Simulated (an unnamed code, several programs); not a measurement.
Ga₂SbAs as one 4-atom ordering (R3m) on the zincblende lattice, relaxed with r2SCAN in the unnamed code (plane waves, PAW): space group R3m (No. 160), trigonal; conventional cell a = 4.181 Å, c = 20.464 Å, 25.81 Å³ an atom. As has 4 Ga at 2.45–2.53 Å; Sb has 4 Ga at 2.60–2.65 Å; Ga has 3 As at 2.53 Å and 1 Sb at 2.65 Å; Ga has 1 As at 2.45 Å and 3 Sb at 2.60 Å. The cell was then scaled with its shape and fractional coordinates held, which makes it stiffer than a relaxed compression. No spin polarisation. The prototype was imposed, so other structures may be more stable.

```tsv
V (Å³/atom)	E (meV/atom)
24.264	19.78
25.038	4.65
25.812	0.00
27.361	15.91
```

(1) Pass a cubic E = c₀ + c₁u + c₂u² + c₃u³, with u = V − 25.619 Å³, through these points.

(2) Where is the minimum, and what bulk modulus follows?

(3) Predict the energy and the pressure at the withheld volume, 26.587 Å³.

Results:

(1) c₀ = 0.26, c₁ = -2.846, c₂ = 7.768, c₃ = -0.5615 (meV and Å³).

(2) dE/du = 0 at u = +0.187, so V₀ = 25.81 Å³. B = V₀ d²E/dV² = 25.81 × (2c₂ + 6c₃u) = 25.81 × 14.906 = 385 meV/Å³, and 1 meV/Å³ is 0.16022 GPa: 62 GPa. A third-order Birch-Murnaghan fit to all five points gives 25.81 Å³ and 61 GPa.

(3) With u = +0.968: E ≈ 4.27 meV and P = −dE/dV ≈ -1.70 GPa. The run gives 4.21 meV and, from its stress, -1.69 GPa.

Cost: 5 of the runs behind this (r2SCAN single point; inputs of 4 atoms) took 15 to 16 s of wall time each (median 16 s), on 2 threads of Arm Neoverse V1. Launch command: `dft run input.yaml --threads 2 --pin off --max-ram 2764MiB --backend cpu --events-out ev --progress --plain --runs-dir out`. The hosts were shared, so the times are rough. The unnamed code was a development build.
